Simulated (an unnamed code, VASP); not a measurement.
# Mn in VASP and in the unnamed code

```
CELL_PARAMETERS angstrom
2.45091 0.00000 0.00000
-1.22545 2.12255 0.00000
0.00000 0.00000 2.10608
ATOMIC_POSITIONS crystal
Mn 0.00000 0.00000 0.00000
```

Alike in both runs: task relaxation of cell and atoms; functional PBEsol; k mesh 27 × 27 × 26; occupations gaussian, width 0.1 eV; no spin polarisation.

|  | VASP | unnamed code |
| --- | --- | --- |
| version | VASP 6.6.1 | unnamed code |
| potentials or method | VASP PAW PBE potentials, release 64 (Mn_pv) | scalar-relativistic, plane waves, PAW |
| plane-wave cutoff (eV) | 600 | 420 |
| valence electrons in the cell | 13 | 15 |

The unnamed code gave:

```
gap on the k mesh at the Fermi level, each at its own relaxed structure (eV) : none
relaxed volume (Å³/atom)                                                     : 10.94
relaxed cell length with the largest relative difference (Å)                 : 2.103
```

Question: Which values does VASP return?

Answer: gap on the k mesh at the Fermi level, each at its own relaxed structure (eV): none; relaxed volume (Å³/atom): 10.96; relaxed cell length with the largest relative difference (Å): 2.107.

A gap of «none» marks a metal or a gap that the smearing closes. The two sets of potentials don't hold the same shells in valence.

Caveats: the PAW data sets were made with another functional, which shifts forces and pressure a little (VASP); the run has no spin polarisation. Spin polarisation is off, so any magnetic state and its effect on volume and gap are missing.
